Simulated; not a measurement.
**How the vibrations of Ga₂SbP change with volume**

Level of theory: DFT PBE, scalar-relativistic, plane waves, PAW. Settings: 420 eV plane-wave cutoff, Γ-centred 12×12×6 mesh, Fermi-Dirac smearing of 0.15 eV. No spin polarisation. Phonons by linear response, acoustic sum rule imposed.

Equilibrium structure at this level:
```
CELL_PARAMETERS angstrom
4.13112 0.00000 0.00000
-2.06556 3.57766 0.00000
0.00000 0.00000 6.84024
ATOMIC_POSITIONS crystal
Ga 0.00000 0.00000 0.52445
Ga 0.66667 0.33333 0.97785
Sb 0.66667 0.33333 0.37151
P 0.00000 0.00000 0.87419
```

The cell was built by swapping an element in a database structure (itself possibly hypothetical) and relaxing; it need not be the stable form of this composition. In a metal, frequencies depend on the k mesh and the smearing, soft modes most. Spin–orbit coupling is left out, which matters for heavy elements. A semilocal functional can close a gap that the real compound has.

Cells at 0.98 and 1.02 times the equilibrium volume were relaxed in shape and atoms as far as symmetry leaves them free; γ = −d ln ν / d ln V, modes matched by rank.

(1) Give the optical frequencies at Γ (cm⁻¹) at the three volumes and the mode Grüneisen parameters.

(2) What pressures hold the two strained cells, and what bulk modulus follows?

Results:

(1)
| 0.98 V | V | 1.02 V | γ | degeneracy |
| --- | --- | --- | --- | --- |
| 51 | 53 | 54 | -1.72 | 2 |
| 187 | 184 | 181 | 0.84 | 1 |
| 203 | 197 | 191 | 1.53 | 1 |
| 225 | 220 | 215 | 1.17 | 2 |
| 293 | 284 | 276 | 1.55 | 2 |
| 334 | 325 | 318 | 1.21 | 1 |

(2) 1.16 GPa at 0.98 V and -1.04 GPa at 1.02 V, so B = −dP/d ln V ≈ 55 GPa.

Wall time of the runs, where recorded: PBE cell relaxation (4 atoms), 64 s; PBE fixed-volume relaxation (2 runs, 4 atoms), 76 to 88 s each; PBE phonon run (3 runs), 3.2 to 4.9 min each. They ran on 2 threads of virtual AMD Turin (Zen 5). Launch command: `dft run input.yaml --threads 2 --pin off --max-ram 6144MiB --backend cpu --events-out ev --progress --plain --runs-dir out`. The times give a sense of scale, and aren't a controlled comparison. The hosts were shared with other jobs. The program was a development build.
